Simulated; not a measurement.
Input

```yaml
crystal:
  lattice:
    - [0.0, 2.1162702053, 2.1162702053]
    - [2.1162702053, 0.0, 2.1162702053]
    - [2.1162702053, 2.1162702053, 0.0]
  atoms:
    - { symbol: As, position: [0.0, 0.0, 0.0] }
hamiltonian:
  xc: rpbe
  pseudopotentials:
    kind: paw
    paw:
      As: "pseudopotentials/As.paw"
basis:
  ecutwfc: 420
  fft_grid_basis: typed
kpoints:
  mp_grid: { grid: [14, 14, 14], shift: [0, 0, 0] }
magnetization:
  spin_polarized: false
scf:
  occupations: { method: fermi_dirac, width: 0.1 }
  lower_state_search: "off"
output:
  stress: true
```

and its output:

```
Engine: dft, x86_64-unknown-linux-gnu
Pseudopotentials: kind: paw
Pseudopotential: As, paw, valence charge 15, recommended cutoff 420 eV (normal) 
Functional definition: RPBE
  parameter kappa = 0.804
  parameter beta = 0.06672455060314922
  exchange = rpbe_x(kappa = kappa, mu = beta*pi^2/3)
  correlation = pbe_c(beta = beta)
Crystal: 1 atoms, lattice volume = 18.956 Å³
Basis set: ecut = 420 eV, 339 PW (Γ)
Bands: 12, of which v1, the nominal top of the filled ones, is band 8 counted from 1 (7 counted from 0)
Symmetry: 48 space group operations
Space group: Fm-3m (ITA 225), of the structure as read, at distance tolerance 2.7e-5 Å
k-points: 104 of 2744
Non-local potential: As, projectors of the file, l = 0: 2, l = 1: 2, l = 2: 3, l = 3: 1
PAW form: soft (Blöchl's): semilocal exchange-correlation on the pseudo side does not see the compensation charge
PAW frozen core: As, regenerated for the run's functional, and the local potential with it (the file was generated under x = pbe(κ = 0.804, μ = 0.2195149727645171), c = pbe(β = 0.06672455060314922))
PAW one-centre angular grid: As, 590 points (default); XC on 64 Gauss nodes
Initial density: superposition of atomic densities (neutral atoms: chi_scale 0, normalization atom), corrected by the library's trained network
Initial wavefunctions: pseudopotential atomic-orbital guess
Functional: x = rpbe, c = pbe(β = 0.06672455060314922)
SCF iter   1: F=—  HF=-4861.396728 eV  |F-HF|=—  |Δ(HF+E_count)|=         —  Δρ=1.92e-3  dr2=3.59e-4  ethr=1.77e-3  ⟨swp⟩=5.1  Hψ=7350  notcnv=0
SCF iter   2: F=—  HF=-4861.396669 eV  |F-HF|=—  |Δ(HF+E_count)|=   5.92e-5  Δρ=1.33e-3  dr2=2.53e-4  ethr=2.39e-6  ⟨swp⟩=2.0  Hψ=2782  notcnv=0
SCF iter   3: F=—  HF=-4861.396695 eV  |F-HF|=—  |Δ(HF+E_count)|=   2.60e-5  Δρ=3.31e-4  dr2=1.16e-5  ethr=1.68e-6  ⟨swp⟩=2.0  Hψ=1412  notcnv=0
SCF iter   4: F=—  HF=-4861.396702 eV  |F-HF|=—  |Δ(HF+E_count)|=   6.73e-6  Δρ=4.97e-5  dr2=1.98e-7  ethr=7.73e-8  ⟨swp⟩=2.0  Hψ=1987  notcnv=0
iter 5 did not close the SCF: its close was put off for the readings that it lacked (scf_convergence_deferred on its scf_iter line)
SCF iter   5: F=-4861.396702 eV  HF=-4861.396702 eV  |F-HF|=1.39e-8  |Δ(HF+E_count)|=   1.84e-7  Δρ=1.86e-5  dr2=4.75e-8  ethr=1.32e-9  ⟨swp⟩=2.0  Hψ=1470  notcnv=0
SCF iter   6: F=-4861.396702 eV  HF=-4861.396702 eV  |F-HF|=1.40e-9  |Δ(HF+E_count)|=   9.57e-9  Δρ=5.23e-6  dr2=3.76e-9  ethr=3.17e-10  ⟨swp⟩=2.1  Hψ=3667  notcnv=0
SCF 1 converged in 6 iterations: F = -4861.396702 eV  dr2 = 3.76e-9
SCF converged after 6 iterations
Free energy (F): -4861.396702 eV
Harris-Foulkes:  -4861.396702 eV  (|F-HF|=1.40e-9)
Internal energy: -4861.371647 eV  (E = F + TS)
E sigma→0 (E₀):  -4861.384174 eV
Entropy (-TS):   -0.025055 eV (-25.055 meV/atom)
Fermi energy:    12.786726 eV
--- Per-component energies (eV) ---
  E_band       = -203.046664
  E_kinetic    = 101.739491
  E_local      = -1444.727957  (includes V_loc(G=0)·N_el)
  E_nonlocal   = -672.549325
  E_hartree    = 827.827083
  E_xc         = -79.237841
  E_vxc        = -79.080452  (∫ρ·V_xc dr)
  E_paw        = -1839.381438  (= ΣΔE_a)
  E_vpaw       = 235.915666  (= ΣTr[D̂ρ^β])
  E_aug_tail   = 0.000007  (compensation charges beyond the density's cutoff)
  E_ewald      = -1754.807510
  E_core_change = -0.234155  (= ΣΔE_core)
  E_smearing   = -0.025055  (= −TS)
  E_closure    = 0.000000  (closes the sum)
  Σ components = -4861.396702   (vs F -4861.396702, Δ=0.00e0)
--- Stress (GPa, compression-positive) ---
        3.145061       0.000000       0.000000
        0.000000       3.145061      -0.000000
        0.000000       0.000000       3.145061
  P = ⅓ Tr σ = 3.1451 GPa (31.451 kbar)
```

The RPBE equation of state behind this needed 1.5 s of wall time on 2 threads of Intel Xeon Platinum 8175M (Skylake/Cascade Lake). The host was shared with other jobs. The program was a development build.
